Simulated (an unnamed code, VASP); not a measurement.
CsH: VASP beside the unnamed code

File POSCAR:

```
CsH
1.0
    3.8130899022      0.0000000000      0.0000000000
    0.0000000000      3.8130899022      0.0000000000
    0.0000000000      0.0000000000      3.8130899022
Cs H
1 1
Direct
    0.0000000000      0.0000000000      0.0000000000
    0.5000000000      0.5000000000      0.5000000000
```

File INCAR.step1:

```
PREC = Accurate
ENCUT = 520
EDIFF = 1E-5
ISMEAR = 0
SIGMA = 0.01
LREAL = False
LASPH = True
NELM = 80
ALGO = Normal
ISIF = 2
LWAVE = True
LCHARG = False
NBANDS = 12
GGA = PE
```

File INCAR.step2:

```
PREC = Accurate
ENCUT = 520
EDIFF = 1E-7
ISMEAR = 0
SIGMA = 0.01
LREAL = False
LASPH = True
NELM = 80
ALGO = Normal
ISIF = 2
LWAVE = False
LCHARG = False
GGA = PE
LHFCALC = True
HFSCREEN = 0.2079
PRECFOCK = Normal
NBANDS = 12
ISTART = 1
```

The input KPOINTS:

```
regular mesh
0
Gamma
  4 4 4
```

Input for the unnamed code:

```yaml
crystal:
  lattice:
    - [3.8130899022, 0.0, 0.0]
    - [0.0, 3.8130899022, 0.0]
    - [0.0, 0.0, 3.8130899022]
  atoms:
    - { symbol: Cs, position: [0.0, 0.0, 0.0] }
    - { symbol: H, position: [0.5, 0.5, 0.5] }
kpoints:
  mp_grid: { grid: [4, 4, 4] }
hamiltonian:
  xc: hse06
scf:
  occupations: { method: fixed }
  n_extra_bands: 4
output:
  forces: true
  stress: true
  eigenvalues: true
  write_density: true
  write_potential: true
  elf: true
  volumetric_format: npy
```

The cell was built by a generator and needn't be a form met in nature.

Alike in both runs: task single point; functional HSE06; k mesh 4 × 4 × 4; no spin polarisation.

|  | VASP | unnamed code |
| --- | --- | --- |
| version | VASP 6.6.1 | unnamed code |
| potentials or method | VASP PAW PBE potentials, release 64 (Cs_sv, H) | plane waves, PAW |
| plane-wave cutoff (eV) | 520 | 420 |
| occupations | gaussian, width 0.01 eV | fixed |
| valence electrons in the cell | 10 | 10 |

VASP gave:

| Quantity | Value |
| --- | --- |
| gap on the k mesh at the Fermi level (eV) | 3.58 |
| pressure (GPa) | 0.2 |

Which values does the unnamed code return?

gap on the k mesh at the Fermi level (eV): 3.62; pressure (GPa): 0.2.

The unnamed code warned: «stress_exchange_threshold_loose».

Caveats: the PAW data sets were made with another functional, which shifts forces and pressure a little (VASP); spin-orbit coupling is left out, which moves the levels of the heavy elements. A k mesh can miss the band edges.

Cost of the runs:

|  | VASP | unnamed code |
| --- | --- | --- |
| wall time | not given | 18 s |
| run on | 1 core | 4 threads |
| processor | Intel Xeon Platinum 8375C (Ice Lake) | not recorded |
| launch command | `mpirun -np 1 vasp_std > vasp.out` | `dft run input.yaml --threads 4 --pin off --max-ram 3686MiB --backend cpu --events-out ev --progress --plain --runs-dir out` |

Each time is that of a single run on a host shared with other jobs, which can slow it. A run may also have computed things that aren't shown. The unnamed code was a development build.
